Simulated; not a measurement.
input.yaml

```yaml
crystal:
  lattice:
    - [2.6861400171, 0.0, 0.0]
    - [0.0, 2.6861400171, 0.0]
    - [0.0, 0.0, 2.6861400171]
  atoms:
    - { symbol: Fe, position: [0.0, 0.0, 0.0], spin: -1.997 }
    - { symbol: Fe, position: [0.5, 0.5, 0.5], spin: -1.997 }
hamiltonian:
  xc: pbesol
  pseudopotentials:
    kind: paw
    paw:
      Fe: "pseudopotentials/Fe.paw"
basis:
  ecutwfc: 420
  fft_grid_basis: typed
kpoints:
  mp_grid: { grid: [19, 19, 19], shift: [0, 0, 0] }
magnetization:
  spin_polarized: true
scf:
  occupations: { method: fermi_dirac, width: 0.05 }
output:
  stress: true
```

Output

```
Warning: the record states the generating functional pbe (its physics header spells it `PBE`), which answers neither for hamiltonian.xc's functional nor for the pbesol family's — results may be inconsistent (PPs are generated against a specific XC)
Engine: dft, x86_64-unknown-linux-gnu
Pseudopotentials: kind: paw
Pseudopotential: Fe, paw, valence charge 16, recommended cutoff 420 eV (normal) 
Functional definition: PBEsol
  exchange = pbesol_x
  correlation = pbesol_c
Crystal: 2 atoms, lattice volume = 19.381 Å³
Basis set: ecut = 420 eV, 389 PW (Γ)
Bands: 22, of which v1, the nominal top of the filled ones, is band 16 counted from 1 (15 counted from 0)
Symmetry: 96 space group operations
Space group: Im-3m (ITA 229), of the structure as read, at distance tolerance 2.7e-5 Å
Magnetic group: BNS 229.140 (UNI 1642), of the structure as read, at distance tolerance 2.7e-5 Å
k-points: 220 of 6859
Non-local potential: Fe, projectors of the file, l = 0: 3, l = 1: 2, l = 2: 3, l = 3: 1
PAW form: soft (Blöchl's): semilocal exchange-correlation on the pseudo side does not see the compensation charge
PAW frozen core: Fe, regenerated for the run's functional, and the local potential with it (the file was generated under x = pbe(κ = 0.804, μ = 0.2195149727645171), c = pbe(β = 0.06672455060314922))
PAW one-centre angular grid: Fe, 590 points (default); XC on 64 Gauss nodes
Initial density: superposition of atomic densities (chi_scale 0.1, normalization cell)
Starting moments: Σ|m| = 3.994 μB on 2 of 2 sites
Initial wavefunctions: pseudopotential atomic-orbital guess
Functional: x = pbesol(κ = 0.804, μ = 0.12345679012345678), c = pbesol(β = 0.046)
SCF iter   1: F=—  HF=-8897.518967 eV  |F-HF|=—  |Δ(HF+E_count)|=         —  Δρ=1.03e-1 (↑1.03e-1 ↓9.22e-2)  dr2=4.27e0  dr2_m=1.51e-1  M=-3.522 μB ∫|m|=3.539 μB  β_m=0.30  ethr=3.10e-3  ⟨swp⟩=4.9  Hψ=37283  notcnv=0
Mixer restart at iter 1: flushing history
SCF iter   2: F=—  HF=-8896.081151 eV  |F-HF|=—  |Δ(HF+E_count)|=    1.44e0  Δρ=6.26e-2 (↑6.26e-2 ↓1.72e-2)  dr2=6.34e-1  dr2_m=1.69e-1  M=-3.779 μB ∫|m|=3.815 μB  β_m=0.39  ethr=3.10e-3  ⟨swp⟩=3.3  Hψ=20453  notcnv=0  defer=348
SCF iter   3: F=—  HF=-8896.736320 eV  |F-HF|=—  |Δ(HF+E_count)|=   6.55e-1  Δρ=2.88e-2 (↑2.22e-2 ↓2.88e-2)  dr2=9.73e-3  dr2_m=1.08e-1  M=-3.876 μB ∫|m|=3.950 μB  β_m=0.65  ethr=1.98e-3  ⟨swp⟩=2.0  Hψ=13614  notcnv=0  defer=348
SCF iter   4: F=—  HF=-8897.402967 eV  |F-HF|=—  |Δ(HF+E_count)|=   6.67e-1  Δρ=2.03e-2 (↑3.23e-3 ↓2.03e-2)  dr2=4.75e-2  dr2_m=2.01e-2  M=-3.870 μB ∫|m|=3.974 μB  β_m=0.82  ethr=3.04e-5  ⟨swp⟩=3.0  Hψ=22911  notcnv=0  defer=369
SCF iter   5: F=—  HF=-8897.498915 eV  |F-HF|=—  |Δ(HF+E_count)|=   9.59e-2  Δρ=3.62e-3 (↑2.16e-3 ↓3.62e-3)  dr2=3.78e-3  dr2_m=1.54e-4  M=-3.819 μB ∫|m|=3.938 μB  β_m=0.77  ethr=3.04e-5  ⟨swp⟩=2.9  Hψ=21632  notcnv=0  defer=366
SCF iter   6: F=—  HF=-8897.497808 eV  |F-HF|=—  |Δ(HF+E_count)|=   1.11e-3  Δρ=4.98e-4 (↑4.98e-4 ↓4.09e-4)  dr2=7.44e-5  dr2_m=2.17e-6  M=-3.825 μB ∫|m|=3.946 μB  β_m=0.89  ethr=1.18e-5  ⟨swp⟩=1.5  Hψ=12210  notcnv=0  defer=358
SCF iter   7: F=—  HF=-8897.497832 eV  |F-HF|=—  |Δ(HF+E_count)|=   2.36e-5  Δρ=2.15e-5 (↑2.15e-5 ↓1.30e-5)  dr2=1.44e-7  dr2_m=1.40e-8  M=-3.826 μB ∫|m|=3.947 μB  β_m=0.89  ethr=2.32e-7  ⟨swp⟩=1.8  Hψ=12642  notcnv=0  defer=358
SCF iter   8: F=—  HF=-8897.497832 eV  |F-HF|=—  |Δ(HF+E_count)|=   2.61e-7  Δρ=7.00e-6 (↑3.01e-6 ↓7.00e-6)  dr2=3.78e-9  dr2_m=2.92e-9  M=-3.826 μB ∫|m|=3.947 μB  β_m=0.95  ethr=4.51e-10  ⟨swp⟩=2.1  Hψ=15530  notcnv=0  defer=358
SCF iter   9: F=-8897.497832 eV  HF=-8897.497832 eV  |F-HF|=5.46e-12  |Δ(HF+E_count)|=   1.05e-8  Δρ=5.71e-7 (↑5.71e-7 ↓3.72e-7)  dr2=1.51e-11  dr2_m=2.10e-11  M=-3.826 μB ∫|m|=3.947 μB  ethr=1.18e-11  ⟨swp⟩=2.0  Hψ=32443  notcnv=0
SCF 1 converged in 9 iterations: F = -8897.497832 eV  dr2 = 1.51e-11
SCF converged after 9 iterations
Magnetization: -3.8261 μB (14.0870 up, 17.9130 down)
Absolute magnetization: 3.9477 μB (∫|ρ↑−ρ↓|, with the PAW one-centre terms)
Spin contamination: 0.0404 ħ² per cell (⟨S²⟩ above its minimum at these occupations)
Per-site moments (μB) at R_I (Å): [(-1.9212991921257192, 0.9595845158338586), (-1.9212991921257176, 0.9595845158338586)]
Free energy (F): -8897.497832 eV
Harris-Foulkes:  -8897.497832 eV  (|F-HF|=5.46e-12)
Internal energy: -8897.483199 eV  (E = F + TS)
E sigma→0 (E₀):  -8897.490515 eV
Entropy (-TS):   -0.014633 eV (-7.317 meV/atom)
Fermi energy:    22.402104 eV
--- Per-component energies (eV) ---
  E_band       = -311.313572
  E_kinetic    = 712.999462
  E_local      = -3731.855150  (includes V_loc(G=0)·N_el)
  E_nonlocal   = 435.693689
  E_hartree    = 1586.387235
  E_xc         = -238.392366
  E_vxc        = -308.404891  (∫ρ·V_xc dr)
  E_paw        = -2668.394446  (= ΣΔE_a)
  E_vpaw       = -592.522796  (= ΣTr[D̂ρ^β])
  E_aug_tail   = 0.001663  (compensation charges beyond the density's cutoff)
  E_ewald      = -4994.281689
  E_core_change = 0.358403  (= ΣΔE_core)
  E_smearing   = -0.014633  (= −TS)
  E_closure    = 0.000000  (closes the sum)
  Σ components = -8897.497832   (vs F -8897.497832, Δ=0.00e0)
--- Stress (GPa, compression-positive) ---
       32.314346      -0.000000      -0.000000
       -0.000000      32.314346       0.000000
        0.000000       0.000000      32.314346
  P = ⅓ Tr σ = 32.3143 GPa (323.143 kbar)
```

The PBEsol equation of state behind this (2 atoms in its input) took 18 s on one thread (processor not recorded). The program was a development build.
